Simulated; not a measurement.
# KPd₂Se₂I: from a guess to a relaxed structure

Level of theory: DFT PBE, scalar-relativistic, plane waves, PAW. Cutoff 420 eV, Gaussian smearing, Γ-centred meshes. Cell and atoms relax first on a coarse mesh, the cell is then made exact in the group found at 0.06 to 0.08 Å, and last on a converged mesh; the steps can't lower the symmetry of their start. No spin polarisation.

Recipe of this trial structure of KPd₂Se₂I: species swapped into a database cell of GeTePb2Se2 (P3m1, No. 156), with K on the Ge sites, I on the Te sites, Se on the Pb sites and Pd on the Se sites. The dimensions are guesses.

```cif
data_structure
_symmetry_space_group_name_H-M 'P 1'
_symmetry_Int_Tables_number 1
_cell_length_a 4.2833
_cell_length_b 4.2833
_cell_length_c 10.7406
_cell_angle_alpha 90.000
_cell_angle_beta 90.000
_cell_angle_gamma 120.000
_cell_volume 170.66
loop_
_atom_site_label
_atom_site_type_symbol
_atom_site_fract_x
_atom_site_fract_y
_atom_site_fract_z
_atom_site_occupancy
K1 K 0.00000 0.00000 0.00620 1
Pd1 Pd 0.33333 0.66667 0.16037 1
Pd2 Pd 0.00000 0.00000 0.50123 1
Se1 Se 0.66667 0.33333 0.31332 1
Se2 Se 0.33333 0.66667 0.65422 1
I1 I 0.66667 0.33333 0.86465 1
```

Energies over the elements count from the elements' standard structures at the same level, with no fitted energy shifts.

Problem. Which structure results?

Solution. The symmetry stays P3m1 (No. 156). The volume per atom shrinks by 7.7 %, from 28.4 to 26.3 Å³. The shortest distance goes from 2.90 Å (K–I) to 2.49 Å (Pd–Se). The end is written in a standard setting, so origin, axes and order of atoms can differ from the start's. Conventional cell: a = 4.046 Å, c = 11.117 Å. K is surrounded by 3 I at 3.35 Å, 3 Se at 3.38 Å, 6 K at 4.05 Å and 3 Pd at 4.06 Å; Pd on its first site has 4 Se at 2.49–2.59 Å, 3 Pd at 2.82 Å, 6 Pd at 4.05 Å and 3 K at 4.06 Å; Pd on its second site has 3 Se at 2.55 Å and 3 Pd at 2.82 Å; Se on its first site is surrounded by 3 Pd at 2.49 Å, 3 Pd at 3.38 Å and 3 K at 3.38 Å; I has 3 K at 3.35 Å and 3 Se at 3.65 Å; 1 more site not described.

```yaml
crystal:
  lattice:
    - [4.04585, 0.00000, 0.00000]
    - [-2.02293, 3.50381, 0.00000]
    - [0.00000, 0.00000, 11.11734]
  atoms:
    - { symbol: K, position: [0.00000, 0.00000, 0.03741] }
    - { symbol: Pd, position: [0.33333, 0.66667, 0.33622] }
    - { symbol: Pd, position: [0.00000, 0.00000, 0.47782] }
    - { symbol: Se, position: [0.66667, 0.33333, 0.25777] }
    - { symbol: Se, position: [0.33333, 0.66667, 0.56942] }
    - { symbol: I, position: [0.66667, 0.33333, 0.82135] }
```

Problem. Give its energy and gap.

Solution. The energy over the elements is −0.42 eV/atom and the gap on the 12×12×4 mesh of the 6-atom cell is 0 eV (a metal).

The last run used Gaussian smearing of 0.10 eV. Weakly bound directions are ill-defined at this level, which has no dispersion term. These runs have no spin–orbit coupling, which can matter for I. The reference forms of I and Se are held partly by dispersion forces, which this level lacks. A structure relaxed within its symmetry needn't be a true minimum. Another cell of the same search, in Cm, lies 145 meV/atom lower, so this cell isn't the stable form at this level.

Wall-clock times with 6 atoms in the input, where recorded: PBE single point (2 runs), 31 to 35 s each on one thread; PBE cell relaxation (3 runs), 33 s to 8.5 min each on 1 to 4 threads. They ran on Intel Xeon 6975P-C (Granite Rapids). Launch command of the longest: `dft run input.yaml --threads 1 --pin off --max-ram 2560MiB --backend cpu --events-out ev --progress --plain --runs-dir out`. Each time covers all that its run computed. The hosts were shared with other jobs. The program was a development build.
